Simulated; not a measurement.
Field gradients at the nuclei in Ga2Se3

The cell is a COD entry, ions relaxed with PBE at fixed cell.

```yaml
crystal:
  lattice:
    - [3.33000, -5.82500, 0.00000]
    - [3.33000, 5.82500, 0.00000]
    - [-2.07131, 0.00000, 6.32971]
  atoms:
    - { symbol: Ga, position: [0.21780, 0.72261, 0.99518] }
    - { symbol: Ga, position: [0.72261, 0.21780, 0.49518] }
    - { symbol: Ga, position: [0.58607, 0.41480, 0.99833] }
    - { symbol: Ga, position: [0.41480, 0.58607, 0.49833] }
    - { symbol: Se, position: [0.62417, 0.09658, 0.10601] }
    - { symbol: Se, position: [0.09658, 0.62417, 0.60601] }
    - { symbol: Se, position: [0.24950, 0.40617, 0.11196] }
    - { symbol: Se, position: [0.40617, 0.24950, 0.61196] }
    - { symbol: Se, position: [0.95105, 0.79086, 0.14093] }
    - { symbol: Se, position: [0.79086, 0.95105, 0.64093] }
```

Atom numbers follow the list; atoms alike are taken as one site, whose name carries the number of the first.

Method: Kohn–Sham DFT, PBEsol, plane waves and PAW, scalar-relativistic, 420 eV cutoff, Γ-centred 8×8×7 k-points, Fermi–Dirac smearing 0.02 eV.

C_Q = eQV_zz/h, which is 24.18 MHz for Q = 1 b and V_zz = 10²¹ V/m²; η = (V_xx − V_yy)/V_zz. Directions are in the Cartesian axes of the cell vectors above, for the atom listed; none is given where the gradient is under 0.02 or η is above 0.95.

(1) Which values are expected at the nuclei?

Answers

(1) 

```
site  first atom                      first shell  V_zz (10²¹ V/m²)     η  direction of V_zz (x, y, z)
 Ga1           1              4 Se at 2.36–2.48 Å             -4.41  0.36              -0.41 0.83 0.38
 Ga3           3              4 Se at 2.35–2.47 Å             -5.04  0.18              0.92 -0.04 0.40
 Se5           5              3 Ga at 2.47–2.48 Å            -17.05  0.07              -0.46 0.85 0.27
 Se7           7              3 Ga at 2.46–2.47 Å            -15.61  0.03               0.96 0.03 0.27
 Se9           9  2 Ga at 2.35–2.36 Å, angle 102°             -33.0  0.36             -0.32 -0.53 0.79
```

At Ga1 and Ga3 V_zz points along its shortest bond, to Se (within 4°) in each case. At Se5 and Se7 V_zz stands upright on the plane through its three neighbours (within 5°) in each case. At Se9 V_zz stands upright on the plane of its two bonds (within 1°).

Timing: the run behind this (10 atoms in its input) took 50 s (wall time) on 4 threads of AMD EPYC 9R14 (Zen 4), with a peak memory of 2 GiB. The command was `dft run input.yaml --threads 4 --pin off --max-ram 8192MiB --backend cpu --events-out ev --progress --plain --runs-dir out`. The host was shared, so the time is rough. The program was a development build.
